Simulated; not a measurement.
A relaxed cell of Hf2ZrTe6 is given with its symmetry left out. The cell was found from a structure generator's guess, not taken from experiment.

Level of theory: DFT PBE, scalar-relativistic, plane waves, PAW. Cutoff 420 eV, Γ-centred mesh, Gaussian smearing, no spin polarisation.

```xyz
9
Lattice="6.8949 0.0000 0.0000 -3.4475 5.9712 0.0000 0.0000 0.0000 7.1580" Properties=species:S:1:pos:R:3 pbc="T T T"
Zr    0.0000    0.0000    0.0000
Hf    3.4475    1.9904    0.0000
Hf    0.0000    3.9808    0.0000
Te    1.1565    2.0031    5.3804
Te   -2.2909    3.9680    5.3804
Te    4.5819    0.0000    5.3804
Te   -1.1565    2.0031    1.7777
Te    2.2909    3.9680    1.7777
Te    2.3130    0.0000    1.7777
```

The zero of energy is the elements' standard structures at the same level; no fitted shifts are applied.

(1) What space group does it have?

(2) What is its formation energy per atom?

(3) Is it a metal?

Answers

(1) P-31m (No. 162), with Zr and Hf ordered on cadmium iodide sites. Conventional cell: a = 6.895 Å, c = 7.158 Å. Around Zr lie 6 Te at 2.92 Å; Hf is surrounded by 6 Te at 2.90 Å; Te has 2 Hf at 2.90 Å and 1 Zr at 2.92 Å.

(2) −0.85 eV/atom. Whether it is stable depends on the other phases of the system, which aren't compared here.

(3) Yes, bands cross the Fermi level on the 6×6×6 mesh.

The last run used a 6×6×6 mesh for its 9-atom cell and Gaussian smearing of 0.10 eV. No dispersion correction is applied, so the spacing and binding between layers, chains or molecules are poorly described. Spin–orbit coupling, which can matter for Hf and Te, is left out. The reference form of Te is held partly by dispersion forces, which this level lacks. A structure relaxed within its symmetry needn't be a true minimum.

Wall times with 9 atoms in the input, where recorded: PBE single point (2 runs), 4.1 to 14 s each; PBE cell relaxation, 26 s. They ran on 4 threads of Arm Neoverse V2. Launch command: `dft run input.yaml --threads 4 --pin off --max-ram 8192MiB --backend cpu --events-out ev --progress --plain --runs-dir out`. This isn't a like-for-like benchmark. The hosts were shared, and the program was a development build.
